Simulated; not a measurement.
All numbers below come from an electronic-structure code, DFT PBE, scalar-relativistic, plane waves, PAW. Settings: cutoff 420 eV, Γ-centred meshes spaced at most about 0.3 Å⁻¹, and about 0.25 Å⁻¹ or finer for metals (2π included), Gaussian smearing. No spin polarisation.

All energies are static (0 K, no zero-point motion).

Question: Which of these relaxed structures of Ta2AlF3 is the lowest in energy?
1.

Space group P-62m (No. 189). a = 6.457 Å, b = 6.457 Å, c = 2.596 Å, α = 90.00°, β = 90.00°, γ = 120.00°
```tsv
atom	site	symmetry	x	y	z
Ta	2d	-6..	0.3333	0.6667	0.5000
Al	1b	-62m	0.0000	0.0000	0.5000
F	3g	m2m	0.3422	0.0000	0.5000
```

2.

Space group P4/mmm (No. 123). a = 2.942 Å, b = 2.942 Å, c = 12.104 Å, α = 90.00°, β = 90.00°, γ = 90.00°
```csv
atom,site,symmetry,x,y,z
Ta,2h,4mm,0.5000,0.5000,0.8821
Al,1d,4/mmm,0.5000,0.5000,0.5000
F,1a,4/mmm,0.0000,0.0000,0.0000
F,2g,4mm,0.0000,0.0000,0.7765
```

3.

Space group R-3m:H (No. 166). a = 4.710 Å, b = 4.710 Å, c = 14.296 Å, α = 90.00°, β = 90.00°, γ = 120.00°
| atom | site | symmetry | x | y | z |
| --- | --- | --- | --- | --- | --- |
| Ta | 6c | 3m | 0.0000 | 0.0000 | 0.7800 |
| Al | 3b | -3m | 0.6667 | 0.3333 | 0.8333 |
| F | 9e | .2/m | 0.5000 | 0.0000 | 0.0000 |

4.

Space group P4/mmm (No. 123). a = 3.545 Å, b = 3.545 Å, c = 12.277 Å, α = 90.00°, β = 90.00°, γ = 90.00°
```tsv
atom	site	symmetry	x	y	z
Ta	1c	4/mmm	0.5000	0.5000	0.0000
Ta	1b	4/mmm	0.0000	0.0000	0.5000
Al	1a	4/mmm	0.0000	0.0000	0.0000
F	2g	4mm	0.0000	0.0000	0.6521
F	1d	4/mmm	0.5000	0.5000	0.5000
```

5.

Space group P6/mmm (No. 191). a = 4.988 Å, b = 4.988 Å, c = 3.853 Å, α = 90.00°, β = 90.00°, γ = 120.00°
| atom | site | symmetry | x | y | z |
| --- | --- | --- | --- | --- | --- |
| Ta | 2c | -6m2 | 0.6667 | 0.3333 | 0.0000 |
| Al | 1a | 6/mmm | 0.0000 | 0.0000 | 0.0000 |
| F | 3g | mmm | 0.0000 | 0.5000 | 0.5000 |

Answer: 3. The next of these, cell 5, lies 0.30 eV/atom higher. Counting F atoms around Al and Ta (those within 1.25 times the shortest such distance or 1.15 times the sum of covalent radii; a plus sign parts nearer from farther groups; the shortest distance is added where it is long for a bond; a slash parts the counts of unlike sites): cell 3 has Ta 3, Al 6 from 2.7 Å; cell 5 has Ta 6, Al 12 from 3.2 Å; cell 1 has Ta 3, Al 3 from 2.2 Å; cell 4 has Ta 2+4/8+2 from 5.0 Å, Al 2 from 4.3 Å; cell 2 has Ta 8, Al 8 from 3.9 Å. All come from invented guesses.

Weakly bound directions are ill-defined at this level, which has no dispersion term (P4/mmm at 25.7 Å³/atom, P4/mmm at 17.5 Å³/atom), and this can change margins and order among such cells. Spin–orbit coupling, which can matter for Ta, is left out. Cells relaxed within their symmetry can be saddle points. Some types were kept out of the candidates beforehand, so the set may lack a known form.
